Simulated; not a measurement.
Relaxing iron (fcc)

Level of theory: DFT, RPBE, plane waves (420 eV) with PAW, scalar-relativistic. (PAW data from PBE, frozen cores regenerated.)

k-point mesh 15×15×15, Fermi-Dirac smearing 0.1 eV, no spin polarisation. Cell and atoms relax.

Starting structure:

```yaml
crystal:
  lattice:
    - [0.0, 1.8057818448, 1.8057818448]
    - [1.8057818448, 0.0, 1.8057818448]
    - [1.8057818448, 1.8057818448, 0.0]
  atoms:
    - { symbol: Fe, position: [0.0, 0.0, 0.0] }
hamiltonian:
  xc: rpbe
  pseudopotentials:
    kind: paw
    paw:
      Fe: "pseudopotentials/Fe.paw"
basis:
  ecutwfc: 420
  fft_grid_basis: typed
kpoints:
  mp_grid: { grid: [15, 15, 15], shift: [0, 0, 0] }
magnetization:
  spin_polarized: false
scf:
  occupations: { method: fermi_dirac, width: 0.1 }
relax:
  max_steps: 60
  f_tol: 0.01
  cell: {}
```

Task: What cell does the relaxation end in?

Result: Fm-3m with a = 3.476 Å; 10.50 Å³ per atom against 11.78 at the start (-10.9 %).

Task: How much energy does the relaxation gain?

Result: 103.5 meV per atom.

Path of the relaxation (the plane waves are chosen anew near the end, which can shift the energy a little):

```csv
step,E − E(final) (meV/atom),V (Å³/atom),P (GPa),max force (eV/Å)
0,103.49,11.777,-23.23,0.000
1,9.79,10.873,-8.62,0.000
2,-0.36,10.402,2.36,0.000
3,-0.97,10.493,0.00,0.000
4,0.00,10.493,0.11,0.000
5,0.00,10.498,0.00,0.000
6,0.00,10.498,0.00,0.000
```

Spin polarisation is off here; a magnetic state may lie lower.

Time and hardware: the RPBE relaxation behind this took 5.1 s (wall time) on 2 threads of Arm Neoverse V1. The host was shared, and the program was a development build.
